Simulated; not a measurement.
# Cs$_{2}$NaBiF$_{5}$: reading a single point

```
F Na Bi Cs
1.0
     0.01698    4.61886    4.77193
     4.67855   -0.01248    4.80139
     4.69623    4.66599   -0.03016
F Na Bi Cs
5 1 1 2
Direct
  0.75001 0.25894 0.22908
  0.25586 0.74546 0.76107
  0.78118 0.22340 0.75593
  0.24036 0.24214 0.75795
  0.76168 0.75614 0.24558
  0.49862 0.51033 0.49967
  0.00358 0.99845 0.00000
  0.23072 0.26013 0.25224
  0.75101 0.74703 0.74815
```

Level: PBE, no spin polarisation; 420 eV; 4×4×4 (shifted by 0, 0.5, 0 steps) mesh; fermi-dirac occupations (width 0.1 eV); the program, fixed geometry. The cell carries a charge of -1 e on a uniform background.

Question: Describe some of the short contacts.

Answer: F–Bi at 2.17 Å: least valence density 0.57 e/Å³ and ELF 0.18 there. F–Na at 2.33 Å: least valence density 0.12 e/Å³ and ELF 0.02 there, a closed-shell (ionic or weak) contact. Cs–F at 3.18 Å: least valence density 0.08 e/Å³ and ELF 0.03 there, a closed-shell (ionic or weak) contact. These are pseudo-fields; inside the PAW spheres they differ from the all-electron ones.

Question: Where is the largest force?

Answer: The largest is on Bi7: 3.71 eV/Å, components (0.21, 3.70, -0.15). It makes 178° with the line to a nearest neighbour, F3 at 2.17 Å, pointing away from it.

Question: Which orbitals make up the band edges?

Answer: Within 0.7 eV of the edges, the states project mainly on Bi p (47 %), F p (13 %) and Cs s (12 %) below the gap and on Bi p (60 %) and F p (12 %) above it.

Question: What is the band gap?

Answer: The gap on the k mesh is 0.32 eV; the mesh may miss the band edges, so the true gap of this level can be smaller.

Origin: a cell with a point defect, so it need not be a known compound. Caveats: an odd or shifted mesh can miss the band edges, so this level's true gap may be smaller; no spin-orbit coupling, which can shift this gap by tenths of an eV; atoms or cell far from equilibrium; charged cell with a uniform background.

Timing: the run behind this (9 atoms in its input) took 47 s of wall time on one thread (processor not recorded). The program was a development build.
